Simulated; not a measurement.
## FeF$_{2}$ in the program, settings compared

Run with:

```bash
dft run input.yaml --threads 1 --pin off --max-ram 2560MiB --backend cpu --events-out ev --progress --plain --runs-dir out
```

input.yaml:

```yaml
crystal:
  lattice:
    - [4.483737, 0.0, 0.0]
    - [0.0, 4.483737, 0.0]
    - [0.0, 0.0, 2.960062]
  atoms:
    - { symbol: Fe, position: [0.0, 0.0, 0.0] }
    - { symbol: Fe, position: [0.5, 0.5, 0.5] }
    - { symbol: F, position: [0.303, 0.303, 0.0] }
    - { symbol: F, position: [0.197, 0.803, 0.5] }
    - { symbol: F, position: [0.697, 0.697, 0.0] }
    - { symbol: F, position: [0.803, 0.197, 0.5] }
  symmetry: { tolerance: 0.0003 }
kpoints:
  mp_grid: { grid: [4, 4, 6], shift: [0, 0, 0] }
magnetization:
  spin_polarized: false
scf:
  occupations: { method: gaussian, width: 0.1717 }
hamiltonian:
  pseudopotentials: { kind: paw }
  xc: pbe
basis:
  ecutwfc: 420
output:
  forces: true
  stress: true
  eigenvalues: true
```

Origin of the cell: a known structure type with other elements, at an estimated volume, so it need not be a known compound.

Output of this run (shortened):

```
SCF iter   1: F=—  HF=-12191.791918 eV  Δρ=9.62e-3  dr2=7.97e-3
SCF iter   2: F=—  HF=-12191.794418 eV  Δρ=2.86e-3  dr2=1.30e-3
SCF iter   3: F=—  HF=-12191.794400 eV  Δρ=2.94e-3  dr2=1.40e-3
SCF iter   4: F=—  HF=-12191.793962 eV  Δρ=1.04e-3  dr2=1.87e-4
SCF iter   5: F=—  HF=-12191.793893 eV  Δρ=2.23e-4  dr2=8.08e-6
SCF iter   6: F=—  HF=-12191.794606 eV  Δρ=3.03e-5  dr2=1.82e-7
SCF iter   7: F=-12191.794606 eV  HF=-12191.794606 eV  Δρ=6.81e-6  dr2=8.57e-9
SCF 1 converged in 7 iterations: F = -12191.794606 eV  dr2 = 8.57e-9
SCF converged after 7 iterations
Free energy (F): -12191.794606 eV
Harris-Foulkes:  -12191.794606 eV  (|F-HF|=1.72e-9)
Internal energy: -12191.764238 eV  (E = F + TS)
E sigma→0 (E₀):  -12191.779422 eV
Entropy (-TS):   -0.030368 eV (-5.061 meV/atom)
Fermi energy:    11.213823 eV
--- Per-component energies (eV) ---
  E_band       = -721.696055
  E_kinetic    = 1525.027060
  E_local      = -7549.598657  (includes V_loc(G=0)·N_el)
  E_nonlocal   = 749.363835
  E_hartree    = 3064.307030
  E_xc         = -549.682647
  E_vxc        = -705.870013  (∫ρ·V_xc dr)
  E_paw        = -3540.713007  (= ΣΔE_a)
  E_vpaw       = -869.247777  (= ΣTr[D̂ρ^β])
  E_aug_tail   = 0.010193  (compensation charges beyond the density's cutoff)
  E_ewald      = -5890.478044
  E_smearing   = -0.030368  (= −TS)
  Σ components = -12191.794606   (vs F -12191.794606, Δ=0.00e0)
--- Forces (eV/Å), atoms counted from 1 ---
  atom   1  Fe    -0.000000    -0.000000     0.000000
  atom   2  Fe     0.000000     0.000000     0.000000
  atom   3  F     -0.098546    -0.098546     0.000000
  atom   4  F      0.098546    -0.098546     0.000000
  atom   5  F      0.098546     0.098546     0.000000
  atom   6  F     -0.098546     0.098546     0.000000
  max |Σ_I F_I| component: 2.78e-17 eV/Å
--- Stress (GPa, compression-positive) ---
       10.132510       0.000000       0.000000
        0.000000      10.132510       0.000000
        0.000000       0.000000      12.989342
  P = ⅓ Tr σ = 11.0848 GPa (110.848 kbar)
```

The same input was run again with these changes:

1. `scf.n_extra_bands` default → 8
2. `scf.initial_density.chi_scale` default → 0.3; `scf.occupations.width` 0.1717 → default; `scf.occupations.method` gaussian → tetrahedron_uncorrected
3. `scf.mixing.algorithm` default → anderson; `scf.mixing.beta` default → 0.3; `scf.mixing.ndim` default → 8
4. `basis.ecutrho_ratio` default → 9; `hamiltonian.xc` pbe → pbesol

```
 run        end  SCF iterations  P (GPa)  max force component (eV/Å)  moment (μB)  ΔE(σ→0) (meV/atom)
base  converged               7    11.08                       0.099            –                   0
   1  converged               7    11.08                       0.099            –                0.00
   2  converged              12    10.90                       0.084            –               -0.67
   3  converged               7    11.08                       0.099            –                0.00
   4  converged               8     2.75                       0.084            –                   –
```

Energies are compared only where functional, datasets, charge and starting cell are the same.

Caveats of the base run: no spin polarisation, so a magnetic state may lie lower; the k mesh is coarse if the cell is a metal; wide smearing.

The base run ran for 2.2 s on 1 thread of Intel(R) Xeon(R) Platinum 8375C CPU @ 2.90GHz (Ice Lake), on a shared host, peak memory 0.42 GiB, from the program's own first density.
